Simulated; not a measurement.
TlF (CsCl type), relaxed with r2SCAN in a plane-wave code. Space group Pm-3m (No. 221), cubic; conventional cell a = 3.360 Å, 18.97 Å³ an atom. Tl has 8 F at 2.91 Å; F has 8 Tl at 2.91 Å.

The axes x, y and z are those of this cell:
```
Tl F
1.0
     3.36008    0.00000    0.00000
     0.00000    3.36008    0.00000
     0.00000    0.00000    3.36008
Tl F
1 1
Direct
  0.00000 0.00000 0.00000
  0.50000 0.50000 0.50000
```

Unstrained: With r2SCAN the valence top lies at R and the conduction bottom at X, 1.725 eV higher; the smallest vertical gap, at X, is 2.209 eV. HSE06 gives an indirect gap of 1.812 eV, from R to X; the least direct gap is 2.814 eV at X. Meshes: r2SCAN 8×8×8, HSE06 6×6×6. Strains are changes of length per length. After each strain the atoms were relaxed again with r2SCAN within the symmetry that the strain leaves, so tilts or polar shifts that break it weren't tested; points keep the names that they have in the unstrained zone. These are computed values for a spin-unpolarised cell that may be hypothetical; none is a measurement.

(1) Apply biaxial +4.31 % in x and y, z held. How far does the gap move, against the unstrained cell?

(2) Estimate what uniaxial -4.03 % along [111], other directions held does to the gap.

(3) One strain changed the r2SCAN stress by xx +0.43, yy +0.43, zz 0.00 GPa (compression positive) and the gap by -0.059 eV (r2SCAN), -0.066 eV (HSE06). Which kind of strain was it, and roughly how large?

Answers

(1) r2SCAN: the gap goes from 1.725 to 2.151 eV (+0.426 eV). HSE06: the gap goes from 1.812 to 2.286 eV (+0.474 eV). The r2SCAN energy rises by 22.8 meV an atom.

(2) r2SCAN: the gap goes from 1.725 to 1.391 eV (-0.334 eV). HSE06: the gap goes from 1.812 to 1.449 eV (-0.363 eV). The r2SCAN energy rises by 6.0 meV an atom.

(3) Epitaxial -0.44 % in the xy plane, free normal strain +0.29 %. The pattern of the stress gives the kind; the size needs the stiffness, so it is an estimate.

Spin-orbit coupling is left out; in compounds of Pb, Bi, Tl or Hg it can lower a gap by up to about 1 eV, split its edges or invert the bands.

The meshes of the hybrids are coarse, so their gaps aren't converged to the digits shown.

Timing: 12 timed runs behind this (inputs of 2 atoms) took 2.6 s to 2.2 min of wall time each (median 18 s), on 2 to 4 threads of Intel Xeon at 2.5 GHz (Skylake/Cascade Lake), where recorded. Of these: r2SCAN single point (4 runs), 2.6 to 5.7 s each on 2 to 4 threads; r2SCAN relaxation, 13 s on 2 threads; HSE06 single point (4 runs), 23 s to 2.2 min each on 2 to 4 threads. Launch command of the longest: `dft run input.yaml --threads 2 --pin off --max-ram 2211MiB --backend cpu --events-out ev --progress --plain --runs-dir out`. The times give a sense of scale, and aren't a controlled comparison. Some hosts were shared, so the times are rough. The program was a development build.
